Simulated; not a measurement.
Zincblende BeTe, relaxed with r2SCAN in a plane-wave code. It is cubic, F-43m (No. 216); a = 5.657 Å in the conventional setting, 22.63 Å³ an atom. Be is surrounded by 4 Te at 2.45 Å; Te is surrounded by 4 Be at 2.45 Å.

The axes x, y and z are those of this cell:
```xyz
2
Lattice="0.0000 2.8286 2.8286 2.8286 0.0000 2.8286 2.8286 2.8286 0.0000" Properties=species:S:1:pos:R:3 pbc="T T T"
Be    0.0000    0.0000    0.0000
Te    1.4143    1.4143    1.4143
```

Unstrained: The PBE gap is indirect, 2.020 eV (Γ to X), below the direct gap of 3.639 eV at Γ. r2SCAN gives an indirect gap of 2.375 eV, from Γ to X; the least direct gap is 4.040 eV at Γ. With HSE06 the valence top lies at Γ and the conduction bottom at X, 2.695 eV higher; the smallest vertical gap, at Γ, is 4.482 eV. Meshes: PBE 8×8×8, r2SCAN 8×8×8, HSE06 6×6×6. Strains are changes of length per length, and xy shears are angles. After each strain the atoms were relaxed again with r2SCAN within the symmetry that the strain leaves, so tilts or polar shifts that break it weren't tested; points keep the names that they have in the unstrained zone. Spin-unpolarised throughout; all numbers are computed.

**Question.** Apply xy shear, engineering strain (angle) +3.27 %. How far does the gap move, against the unstrained cell?

**Answer.** PBE: the gap goes from 2.020 to 1.832 eV (-0.188 eV); with r2SCAN the top three valence levels at Γ, degenerate before, become 1+1+1 from the top over 255 meV. r2SCAN: the gap goes from 2.375 to 2.169 eV (-0.206 eV). HSE06: the gap goes from 2.695 to 2.498 eV (-0.197 eV). The r2SCAN energy rises by 4.0 meV an atom.

**Question.** One strain changed the r2SCAN stress by xx +0.81, yy +0.81, zz +2.02 GPa (compression positive) and the gap by -0.204 eV (PBE), -0.212 eV (r2SCAN), -0.214 eV (HSE06). Which kind of strain was it, and roughly how large?

**Answer.** Uniaxial -1.95 % along z, other directions held. The pattern of the stress gives the kind; the size needs the stiffness, so it is an estimate.

**Question.** One strain changed the r2SCAN stress by xx -2.65, yy -2.65, zz -2.65, xy +1.33, xz +1.33, yz +1.33 GPa (compression positive) and the gap by -0.091 eV (PBE), -0.110 eV (r2SCAN), -0.095 eV (HSE06). Which kind of strain was it, and roughly how large?

**Answer.** Epitaxial +3.16 % in the plane normal to [111], free normal strain -1.15 %. The pattern of the stress gives the kind; the size needs the stiffness, so it is an estimate.

Spin-orbit coupling is left out, which matters wherever the heavy atoms make up the band edges.

The meshes of the hybrids are coarse, so their gaps aren't converged to the digits shown.

The splittings at Γ are without spin-orbit coupling, which regroups them where it is of like size or larger.

Wall times with 2 atoms in the input: PBE single point (4 runs), 1.6 to 2.5 s each; r2SCAN single point (4 runs), 2.8 to 4.8 s each; HSE06 single point (4 runs), 34 to 55 s each. They ran on 4 threads of Arm Neoverse N1 (where recorded). Launch command of the longest: `dft run input.yaml --threads 4 --pin off --max-ram 4608MiB --backend cpu --events-out ev --progress --plain --runs-dir out`. The times give a sense of scale, and aren't a controlled comparison. Some hosts were shared, so the times are rough. The program was a development build.
